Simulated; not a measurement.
Property card for Si$_{5}$C$_{3}$

Theory: DFT PBE, scalar-relativistic, plane waves, PAW.

Plane waves to 420 eV, a k mesh through Γ of 10×10×4 on the computed 8-atom cell and Gaussian smearing (0.10 eV); no spin polarisation.

The structure is relaxed at this level of theory with its symmetry kept, and needn't be the ground state of this composition.

```cif
data_structure
_symmetry_space_group_name_H-M 'P-4m2'
_symmetry_Int_Tables_number 115
_cell_length_a 3.2121
_cell_length_b 3.2121
_cell_length_c 9.5788
_cell_angle_alpha 90.000
_cell_angle_beta 90.000
_cell_angle_gamma 90.000
_cell_volume 98.83
loop_
_atom_site_label
_atom_site_type_symbol
_atom_site_symmetry_multiplicity
_atom_site_Wyckoff_symbol
_atom_site_fract_x
_atom_site_fract_y
_atom_site_fract_z
_atom_site_occupancy
Si1 Si 2 g 0.50000 0.00000 0.38902 1
Si2 Si 2 g 0.00000 0.50000 0.16923 1
Si3 Si 1 a 0.00000 0.00000 0.00000 1
C1 C 2 f 0.50000 0.50000 0.27780 1
C2 C 1 d 0.00000 0.00000 0.50000 1
```

| Property | Result |
| --- | --- |
| Space group | P-4m2 (No. 115) |
| Volume per atom | 12.35 Å³ |
| Formation energy from the elements' standard states (uncorrected) | +0.092 eV/atom |
| Kohn–Sham band gap | none (metal) |
| Density of states at the Fermi level | 1.7 states/eV per cell |
| Orbital (Löwdin) character within 0.5 eV of the Fermi level | Si 3p 65 %, Si 3s 10 %, C 2s 8 %, unprojected 11 % |
| Bulk modulus | 159 GPa |
| Its pressure derivative | 4.3 |
| Bader charge by site (e) | Si (2 in the cell) 2.67, Si (2 in the cell) 1.49, Si (1 in the cell) -0.29, C (2 in the cell) -2.67, C (1 in the cell) -2.70 |

The cell was found from a proposed guess, not taken from experiment. Löwdin shares on free-atom orbitals overweight diffuse shells.

Wall-clock times with 8 atoms in the input, where recorded: PBE cell relaxation (2 runs), 35 s to 1.9 min each; PBE single point, 3.1 min. They ran on one thread of Arm Neoverse V1. Launch command: `dft run input.yaml --threads 1 --pin off --max-ram 2560MiB --backend cpu --events-out ev --progress --plain --runs-dir out`. This isn't a like-for-like benchmark. The hosts were shared with other jobs. The program was a development build.
